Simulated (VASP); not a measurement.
# GaN in VASP: work function with PBE+D3(BJ)

Aim: the work function of GaN with PBE+D3(BJ).

Everything below comes from runs of VASP 6.6.1. Logs are shortened: lines on timing, memory, paths and dates and some standing lists are left out, and cuts for length are marked.

**1. The slab as given**

The cell holds a slab with vacuum, 2 atoms: a = 3.134 Å, b = 3.134 Å, c = 21.986 Å, α = 90.00°, β = 90.00°, γ = 120.00°.

The cell was built by a generator and needn't be a form met in nature.

**2. Work function, PBE+D3(BJ)**

INCAR reads:

```
  ALGO = Fast
  DIPOL = 0.5 0.5 0.500
  EDIFF = 1E-7
  ENCUT = 520
  GGA = PE
  IDIPOL = 3
  ISIF = 2
  ISMEAR = 0
  IVDW = 12
  LASPH = T
  LCHARG = T
  LDIPOL = T
  LELF = T
  LREAL = F
  LVACPOTAV = T
  LVHAR = T
  LWAVE = F
  NELM = 80
  PREC = Accurate
  SIGMA = 0.04
```

KPOINTS reads:

```
k-points
0
Gamma
  12 12 1
```

POSCAR reads:

```
GaN                                     
1.0
    3.1343704200      0.0000000000      0.0000000000
   -1.5671852100      2.7144444300      0.0000000000
    0.0000000000      0.0000000000     21.9859595600
  Ga              N             
     1     1
Direct
     0.6666669999999968    0.3333330000000032    0.5000000000000000
     0.0000000000000000    0.0000000000000000    0.5000000000000000
```

Potentials or basis: VASP PAW PBE potentials, release 64 (Ga_d, N).

The run is started by

```bash
> cat potpaw_PBE.64/Ga_d/POTCAR potpaw_PBE.64/N/POTCAR > POTCAR
> mpirun -np 1 vasp_std > vasp.out
```

OUTCAR:

```text
EDIFF = 1E-7
   ENCUT = 520
   GGA = PE
   ISIF = 2
   ISMEAR = 0
   IVDW = 12
   LASPH = T
   LREAL = F
   NELM = 80
   PREC = Accurate
 IVDW          = 12

 ion  position               nearest neighbor table
   1  0.667  0.333  0.500-   2 1.81   2 1.81   2 1.81
   2  0.000  0.000  0.500-   1 1.81   1 1.81   1 1.81

  LATTYP: Found a hexagonal cell.
 ALAT       =     3.1343704200
 C/A-ratio  =     7.0144739179

  Lattice vectors:

 A1 = (   3.1343704200,   0.0000000000,   0.0000000000)
 A2 = (  -1.5671852100,   2.7144444300,   0.0000000000)
 A3 = (   0.0000000000,   0.0000000000,  21.9859595600)

Analysis of symmetry for initial positions (statically):
=====================================================================
 Subroutine PRICEL returns:
 Original cell was already a primitive cell.

 Routine SETGRP: Setting up the symmetry group for a
 hexagonal supercell.

 Subroutine GETGRP returns: Found 12 space group operations
 (whereof 12 operations were pure point group operations)
 out of a pool of 24 trial point group operations.

The static configuration has the point symmetry D_3h.

Analysis of symmetry for dynamics (positions and initial velocities):
=====================================================================
 Subroutine PRICEL returns:
 Original cell was already a primitive cell.

 Routine SETGRP: Setting up the symmetry group for a
 hexagonal supercell.

 Subroutine GETGRP returns: Found 12 space group operations
 (whereof 12 operations were pure point group operations)
 out of a pool of 24 trial point group operations.

The dynamic configuration has the point symmetry D_3h.

 Subroutine INISYM returns: Found 12 space group operations
 (whereof 12 operations are pure point group operations),
 and found     1 'primitive' translations

----------------------------------------------------------------------------------------

                                     Primitive cell

  volume of cell :     187.0582

  direct lattice vectors                    reciprocal lattice vectors
     3.134370420  0.000000000  0.000000000     0.319043338  0.184199755  0.000000000
    -1.567185210  2.714444430  0.000000000     0.000000000  0.368399511  0.000000000
     0.000000000  0.000000000 21.985959560     0.000000000  0.000000000  0.045483573

  length of vectors
     3.134370420  3.134370439 21.985959560     0.368399513  0.368399511  0.045483573

  position of ions in fractional coordinates (direct lattice)
     0.666667000  0.333333000  0.500000000
     0.000000000  0.000000000  0.500000000

  ion indices of the primitive-cell ions
   primitive index   ion index
                 1           1
                 2           2

----------------------------------------------------------------------------------------

 KPOINTS: k-points

Automatic generation of k-mesh.
 Grid dimensions read from file:
 generate k-points for:   12   12    1

 Generating k-lattice:

  Cartesian coordinates                     Fractional coordinates (reciprocal lattice)
     0.026586945  0.015349980  0.000000000     0.083333333  0.000000000  0.000000000
     0.000000000  0.030699959  0.000000000     0.000000000  0.083333333  0.000000000
     0.000000000  0.000000000  0.045483573     0.000000000  0.000000000  1.000000000

  Length of vectors
     0.030699959  0.030699959  0.045483573

  Shift w.r.t. Gamma in fractional coordinates (k-lattice)
     0.000000000  0.000000000  0.000000000

 Subroutine IBZKPT returns following result:
 ===========================================

 Found     19 irreducible k-points:

 Following reciprocal coordinates:
            Coordinates               Weight
  0.000000  0.000000  0.000000      1.000000
  0.083333  0.000000  0.000000      6.000000
  0.166667 -0.000000  0.000000      6.000000
  0.250000  0.000000  0.000000      6.000000
  0.333333  0.000000  0.000000      6.000000
  0.416667 -0.000000  0.000000      6.000000
[... 11 lines left out ...]
  0.333333  0.250000  0.000000     12.000000
  0.333333  0.333333  0.000000      2.000000
   k-points           NKPTS =     19   k-points in BZ     NKDIM =     19   number of bands    NBANDS=     13
   number of dos      NEDOS =    301   number of ions     NIONS =      2
   total plane-waves  NPLWV =  96768
   dimension x,y,z NGX =    24 NGY =   24 NGZ =  168
   dimension x,y,z NGXF=    48 NGYF=   48 NGZF=  336
   ions per type =               1   1
   NGX,Y,Z   is equivalent  to a cutoff of  12.73, 12.73, 12.70 a.u.
   NGXF,Y,Z  is equivalent  to a cutoff of  25.46, 25.46, 25.41 a.u.
 SYSTEM =  unknown system
   PREC   = accura    normal or accurate (medium, high low for compatibility)
   ISTART =      0    job   : 0-new  1-cont  2-samecut
   ICHARG =      2    charge: 1-file 2-atom 10-const
   ISPIN  =      1    spin polarized calculation?
   LNONCOLLINEAR =      F non collinear calculations
   LSORBIT =      F    spin-orbit coupling
   LASPH  =      T    aspherical Exc in radial PAW
   ENCUT  =  520.0 eV  38.22 Ry    6.18 a.u.   5.83  5.83 40.88*2*pi/ulx,y,z
   NELM   =     80;   NELMIN=  2; NELMDL= -5     # of ELM steps
   EDIFF  = 0.1E-06   stopping-criterion for ELM
   LREAL  =      F    real-space projection
   EDIFFG = 0.1E-05   stopping-criterion for IOM
   NSW    =      0    number of steps for IOM
   IBRION =     -1    ionic relax: 0-MD 1-quasi-New 2-CG
   NFREE  =      0    steps in history (QN), initial steepest desc. (CG)
   ISIF   =      2    stress and relaxation
   ISYM   =      2    0-nonsym 1-usesym 2-fastsym
   POTIM  = 0.5000    time-step for ionic-motion
   TEBEG  =    0.0;   TEEND  =   0.0 temperature during run
   PSTRESS=    0.0 pullay stress
   NELECT =      18.0000    total number of electrons
   NUPDOWN=      -1.0000    fix difference up-down
   EMIN   =  10.00;   EMAX   =-10.00  energy-range for DOS
   EFERMI =   0.00;   METHOD = LEGACY
   ISMEAR =     0;   SIGMA  =   0.04  broadening in eV -4-tet -1-fermi 0-gaus
   EFERMI_NEDOS =   21; number of points for ismear=-14 and -15
   IALGO  =     68    algorithm
   IMIX   =      4    mixing-type and parameters
     AMIX     =   0.40;   BMIX     =  1.00
     AMIX_MAG =   1.60;   BMIX_MAG =  1.00
  volume/ion in A,a.u.               =      93.53       631.17
  Fermi-wavevector in a.u.,A,eV,Ry     =   0.750194  1.417661  7.657232  0.562791
  Thomas-Fermi vector in A             =   1.846888
   LORBIT       =      0    0 simple, 1 ext, 2 COOP (PROOUT), +10 PAW based schemes
   GGA     = PE    functional components
   LHFCALC =     F    Hartree Fock is set to
   AEXX    =    0.0000 exact exchange contribution
   IVDW    =    12    specifies the selected vdW correction
   LEPSILON=     F    determine dielectric tensor
   LRPA    =     F    only Hartree local field effects (RPA)
 non-spin polarized calculation
 RMM-DIIS sequential band-by-band and
 Gauss-broadening in eV      SIGMA  =   0.04
  energy-cutoff  :      520.00
  volume of cell :      187.06
 maximum number of plane-waves:      5068
 NGX is ok and might be reduce to    24
   NGX = 11   NGY = 11   NGZ = 81

 number of electron      18.0000004 magnetization

 dipolmoment           0.000000      0.000000     -0.000000 electrons x Angstroem

 Free energy of the ion-electron system (eV)
  ---------------------------------------------------
  ext. energy  EPLUGINS =         0.00000000
  ---------------------------------------------------
  free energy    TOTEN  =       -11.38840371 eV

  energy without entropy =      -11.38840371  energy(sigma->0) =      -11.38840371

 E-fermi :  -3.8022     XC(G=0):  -2.0219

 val. band max:       -4.0313736824   @ k =   0.3333   0.3333   0.0000
 cond. band min:      -1.4684362349   @ k =   0.0000   0.0000   0.0000
 fundamental gap:      2.5629374475
 Fermi energy:        -3.8022382848

 k-point     1 :       0.0000    0.0000    0.0000
  band No.  band energies     occupation
      1     -19.5984      2.00000
      2     -17.3171      2.00000
      3     -17.3171      2.00000
      4     -16.9738      2.00000
      5     -16.9738      2.00000
      6     -16.3419      2.00000
      7      -6.8358      2.00000
      8      -4.1506      2.00000
      9      -4.1506      2.00000
     10      -1.4684      0.00000
     11       0.7464      0.00000
     12       1.1414      0.00000
     13       1.9065      0.00000

 k-point     2 :       0.0833    0.0000    0.0000
  band No.  band energies     occupation
      1     -19.5366      2.00000
      2     -17.3189      2.00000
      3     -17.2931      2.00000
      4     -16.9848      2.00000
      5     -16.9754      2.00000
      6     -16.3080      2.00000
      7      -6.7167      2.00000
      8      -4.7659      2.00000
      9      -4.3078      2.00000
     10      -1.0622      0.00000
     11       0.8522      0.00000
     12       1.3101      0.00000
     13       2.0313      0.00000

 k-point     3 :       0.1667   -0.0000    0.0000
  band No.  band energies     occupation
      1     -19.3710      2.00000
      2     -17.3153      2.00000
      3     -17.2265      2.00000
      4     -17.0144      2.00000
      5     -16.9796      2.00000
      6     -16.2003      2.00000
      7      -6.3722      2.00000
      8      -6.0380      2.00000
      9      -4.7129      2.00000
     10      -0.3312      0.00000
     11       1.1358      0.00000
     12       1.7745      0.00000
     13       2.3744      0.00000
[... 225 lines left out ...]
 k-point    18 :       0.3333    0.2500    0.0000
  band No.  band energies     occupation
      1     -18.7408      2.00000
      2     -17.2288      2.00000
      3     -17.1099      2.00000
      4     -17.0309      2.00000
      5     -16.9400      2.00000
      6     -14.8406      2.00000
      7      -9.7528      2.00000
      8      -8.0486      2.00000
      9      -4.1486      2.00000
     10       1.2059      0.00000
     11       3.5570      0.00000
     12       5.1371      0.00000
     13       5.2258      0.00000

 k-point    19 :       0.3333    0.3333    0.0000
  band No.  band energies     occupation
      1     -18.7178      2.00000
      2     -17.2295      2.00000
      3     -17.1069      2.00000
      4     -17.0395      2.00000
      5     -16.9398      2.00000
      6     -14.7194      2.00000
      7      -9.6626      2.00000
      8      -8.5076      2.00000
      9      -4.0314      2.00000
     10       1.2390      0.00000
     11       3.9159      0.00000
     12       5.0238      0.00000
     13       5.6797      0.00000

------------------------ aborting loop because EDIFF is reached ----------------------------------------

 Edisp (eV)   -0.18605

 E8    (eV) :    -0.0790

  FORCE on cell =-STRESS in cart. coord.  units (eV):
  Direction    XX          YY          ZZ          XY          YZ          ZX
  --------------------------------------------------------------------------------------
  -------------------------------------------------------------------------------------
  Total       2.61180     2.61180    -0.01442    -0.00000    -0.00000     0.00000
  in kB      22.37038    22.37038    -0.12350    -0.00000    -0.00000     0.00000
  external pressure =       14.87 kB  Pullay stress =        0.00 kB

 VOLUME and BASIS-vectors are now :
 -----------------------------------------------------------------------------
  energy-cutoff  :      520.00
  volume of cell :      187.06
      direct lattice vectors                 reciprocal lattice vectors
     3.134370420  0.000000000  0.000000000     0.319043338  0.184199755  0.000000000
    -1.567185210  2.714444430  0.000000000     0.000000000  0.368399511  0.000000000
     0.000000000  0.000000000 21.985959560     0.000000000  0.000000000  0.045483573

 POSITION                                       TOTAL-FORCE (eV/Angst)
 -----------------------------------------------------------------------------------
      1.56719      0.90481     10.99298         0.000000      0.000000      0.000000
      0.00000      0.00000     10.99298        -0.000000     -0.000000      0.000000
 -----------------------------------------------------------------------------------
    total drift:                               -0.000237      0.000136      0.000000

  FREE ENERGIE OF THE ION-ELECTRON SYSTEM (eV)
  ---------------------------------------------------
  free  energy   TOTEN  =       -11.5744544663 eV

  energy  without entropy=      -11.5744544663  energy(sigma->0) =      -11.57445447

 vacuum level on the upper side and lower side of the slab         1.234         1.234
```

Wall time 54 s (1 thread of AMD EPYC 9R14 (Zen 4), shared host); peak memory 0.26 GiB.

Results:

| Item | Value |
| --- | --- |
| Free energy | -11.5745 eV |
| Band gap on the k mesh | 2.56 eV, indirect (least direct gap 2.68 eV) |
| Dispersion energy per atom | -0.093 eV |
| Ionisation potential of the upper face | 5.27 eV |
